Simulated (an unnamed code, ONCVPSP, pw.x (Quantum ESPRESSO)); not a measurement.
# hydrogen (H): does the ONCV potential hold in the solid?

| Property | Result |
| --- | --- |
| Element | hydrogen |
| Generator | ONCVPSP 4.0.1 |
| Type | optimised norm-conserving Vanderbilt (ONCV) |
| Functional | PBE |
| Relativity | scalar-relativistic |
| Frozen core | none |
| Valence charge | 1 |
| Reference configuration | 1s1 |
| Partial waves | 1s: rc 0.90 bohr, ncon 3, nbas 7, qcut 7.7 1/bohr, 2 projectors, debl 3.5 Ha; p scattering state at 0.36 Ha: rc 0.75 bohr, ncon 4, nbas 7, qcut 11.3 1/bohr, local |
| Local potential | the p channel |
| Core correction | none |

Atomic tests: cutoffs needed: 19 Ha and 28 Ha (the cutoffs (Ha) at which the residual kinetic energy of the hardest occupied pseudo-wave falls to 1 and 0.1 mHa per electron); ghost test: no bound ghost flagged; no localised positive-energy state flagged.

Crystal test: sc H in pw.x 7.5, no spin, 18³ k-points, Fermi–Dirac smearing 0.01 Ry, cutoffs 65/260 Ry. The reference is all-electron LAPW (unnamed code) with the same functional, mesh and smearing; V0 and B0 come from Birch–Murnaghan fits to the pressures at five volumes. Errors are pseudo minus all-electron; Δ is the rms difference of the E(V) curves that follow from these fits, minima aligned, over ±6 % about the mean V0. Mesh and smearing are coarse, so the numbers serve the comparison and aren't converged zero-temperature values; the lattice is a test structure that the element need not adopt.

All-electron: a0 = 1.457 Å (V0 = 3.09 Å³/atom), B0 = 101.5 GPa.

**Question.** How far does the potential miss the all-electron equation of state?

**Answer.** mean pressure error (GPa): -0.76; a0 (Å): 1.453; a0 error (%): -0.24; B0 error (%): +0.8; Δ (meV/atom): 0.5.

```tsv
V (Å³/atom)	P all-electron (GPa)	P pseudo (GPa)
2.904	6.98	6.14
2.981	3.90	3.11
3.057	1.13	0.38
3.133	-1.36	-2.08
3.210	-3.61	-4.29
```

**Question.** At the middle volume, how do free energy and pressure move when the wave cutoff is lowered (ecutrho kept at four times it)?

**Answer.**

```tsv
cutoff (Ry)	shift of F (meV/atom)	shift of P (GPa)
29	+70.8	-6.74
39	+19.2	-3.02
52	+3.3	-0.85
```

Input at the middle volume:

```
&control
  calculation='scf', prefix='x', pseudo_dir='./', outdir='./tmp', tstress=.true., disk_io='low'
/
&system
  ibrav=0, nat=1, ntyp=1, ecutwfc=65, ecutrho=260, nbnd=7,
  occupations='smearing', smearing='fd', degauss=0.01
/
&electrons
  conv_thr=1e-09, mixing_beta=0.4, electron_maxstep=70
/
ATOMIC_SPECIES
H 1.0 H.UPF
CELL_PARAMETERS angstrom
  1.45132657 0.00000000 0.00000000
  0.00000000 1.45132657 0.00000000
  0.00000000 0.00000000 1.45132657
ATOMIC_POSITIONS crystal
H 0.0000 0.0000 0.0000
K_POINTS automatic
18 18 18 0 0 0
```

```bash
pw.x < H.scf.in > H.scf.out
```

Lines of the output:

```
Message from routine setup:
     using ibrav=0 with symmetry is DISCOURAGED, use correct ibrav instead
     lattice parameter (alat)  =       2.7426  a.u.
     unit-cell volume          =      20.6297 (a.u.)^3
     number of electrons       =         1.00
     number of Kohn-Sham states=            7
     kinetic-energy cutoff     =      65.0000  Ry
     charge density cutoff     =     260.0000  Ry
     scf convergence threshold =      1.0E-09
     Exchange-correlation= PBE
     number of k points=   220  Fermi-Dirac smearing, width (Ry)=  0.0100
     iteration #  1     ecut=    65.00 Ry     beta= 0.40
     total energy              =      -1.08679462 Ry
     estimated scf accuracy    <       0.00023050 Ry
     iteration #  2     ecut=    65.00 Ry     beta= 0.40
     total energy              =      -1.08682451 Ry
     estimated scf accuracy    <       0.00008602 Ry
     iteration #  3     ecut=    65.00 Ry     beta= 0.40
     total energy              =      -1.08682605 Ry
     estimated scf accuracy    <       0.00000001 Ry
     iteration #  4     ecut=    65.00 Ry     beta= 0.40
     total energy              =      -1.08682608 Ry
     estimated scf accuracy    <       0.00000003 Ry
     iteration #  5     ecut=    65.00 Ry     beta= 0.40
     the Fermi energy is     2.8208 ev
!    total energy              =      -1.08682609 Ry
     estimated scf accuracy    <          2.6E-12 Ry
     smearing contrib. (-TS)   =      -0.00047835 Ry
     The total energy is F=E-TS. E is the sum of the following terms:
     one-electron contribution =       0.58970604 Ry
     hartree contribution      =       0.02787858 Ry
     xc contribution           =      -0.66940767 Ry
     ewald contribution        =      -1.03452469 Ry
     convergence has been achieved in   5 iterations
          total   stress  (Ry/bohr**3)                   (kbar)     P=        3.77
```

The run at the middle volume (220 k-points, 5 iterations) took about 1.7 s on one core of a shared host (AMD EPYC 9R14, 32 threads, 123 GiB, load 10).
